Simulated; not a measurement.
## Sn₃Te₂O: competing structures

Method: DFT PBE, scalar-relativistic, plane waves, PAW. All cells share a 420 eV cutoff and Γ-centred k meshes spaced at most about 0.3 Å⁻¹ (about 0.25 or finer for metals, 2π included). No spin polarisation.

Energies over the elements count from the elements' standard structures at the same level (O₂ as a molecule), with no fitted energy shifts. The references include grey tin.

All energies are static (0 K, no zero-point motion). The comparison covers the computed candidates alone. For metals, differences of a few meV/atom aren't resolved. Weakly bound directions are ill-defined at this level, which has no dispersion term (P4/nmm, Pmm2, P6mm), and this can change margins and order among such cells. These runs have no spin–orbit coupling, which can matter for Te. Kohn–Sham gaps at this level usually fall short of measured ones. The missing spin–orbit coupling can work the other way here. The zero gap of Pmm2, P-62m, P-3m1, Amm2, P6mm and others may come from the functional, which often closes small gaps. The reference form of Te is held partly by dispersion forces, which this level lacks.

Invented guesses were relaxed alike, and ends that match in structure were merged. ΔE counts from the first row. Coordination counts O or Te atoms around Sn (for each partner element, those within 1.25 times its shortest distance or 1.15 times the sum of covalent radii, where it is the nearest in units of that sum or under 1.3; a plus sign parts groups by distance over the sum of covalent radii; the shortest distance is added where it exceeds 1.18 times the sum of covalent radii; a slash parts the counts of unlike sites). The ends were matched against large subsets of the Crystallography Open Database and the Materials Project, so a missing match doesn't prove that a structure is unreported.

```csv
#,reached from,type and space group,atoms,Å³/atom,coordination,ΔE (meV/atom),gap on mesh (eV),in databases
1,a cell proposed by chemical analogy,P4/nmm (No. 129),12,32.3,Sn 4/5/6,0,0.75,no match
2,Pr2Al3Ge type (Pmm2),Pmm2 (No. 25),6,28.2,Sn 4/5,71,0.00,no match
3,a cell proposed by chemical analogy,P-62m (No. 189),6,30.8,Sn 5,74,0.00,no match
4,a cell proposed by chemical analogy,P-3m1 (No. 164),6,26.4,Sn 3/6,137,0.00,no match
5,random cell,Amm2 (No. 38),6,31.4,Sn 3/6,195,0.00,no match
6,Li2ZnCu3 type (R-3m),R-3m (No. 166),6,25.5,Sn 2+4,394,0.00,no match
7,random cell,P6/mmm (No. 191),6,29.9,Sn 4 from 3.4 Å,743,0.00,no match
8,ErCo3Ge2 type (P6mm),P6mm (No. 183),6,32.7,Sn 2,780,0.00,no match
9,GdB2Rh3 type (P6/mmm),P6/mmm (No. 191),6,32.3,Sn 4,1062,0.00,no match
```

The lowest: Space group P4/nmm (No. 129), tetragonal, a = 4.416 Å, c = 19.901 Å. Sn on its first site has 5 Te at 3.03–3.13 Å and 1 Te at 3.46 Å; Sn on its second site has 5 Te at 2.99–3.14 Å; Sn on its third site is surrounded by 4 O at 2.39 Å; Te on its first site is surrounded by 5 Sn at 2.99–3.13 Å and 1 Sn at 3.46 Å; O is surrounded by 4 Sn at 2.39 Å and 4 O at 3.12 Å; 1 more site not described. Its energy over the elements is −0.487 eV/atom. A negative formation energy is needed for stability but isn't enough: competing phases decide. An observed structure of this formula, if there is one, may be missing.

```
Sn Te O
1.0
     4.41648    0.00000    0.00000
     0.00000    4.41648    0.00000
     0.00000    0.00000   19.90084
Sn Te O
6 4 2
Direct
  0.50000 0.00000 0.40680
  0.00000 0.50000 0.59320
  0.00000 0.50000 0.26906
  0.00000 0.50000 0.95379
  0.50000 0.00000 0.04621
  0.50000 0.00000 0.73094
  0.00000 0.50000 0.41923
  0.50000 0.00000 0.58077
  0.50000 0.00000 0.25455
  0.00000 0.50000 0.74545
  0.50000 0.50000 0.00000
  0.00000 0.00000 0.00000
```

The second: Space group Pmm2 (No. 25), orthorhombic, a = 4.261 Å, b = 4.501 Å, c = 8.809 Å. Around Sn on its first site lie 1 Sn at 3.10 Å, 4 Te at 3.16 Å and 2 Sn at 3.57 Å; Sn on its second site is surrounded by 2 O at 2.25 Å, 1 Sn at 3.10 Å and 2 Te at 3.14 Å; Te on its first site is surrounded by 4 Sn at 3.16 Å; O has 1 Sn at 2.11 Å, 2 Sn at 2.25 Å and 4 Te at 3.43 Å; 2 more sites not described. Counting O or Te atoms around Sn, the first has Sn 4/5/6 and the second has Sn 4/5. Cells relaxed within their symmetry can be saddle points. Some types were kept out of the candidates beforehand, so the set may lack a known form.
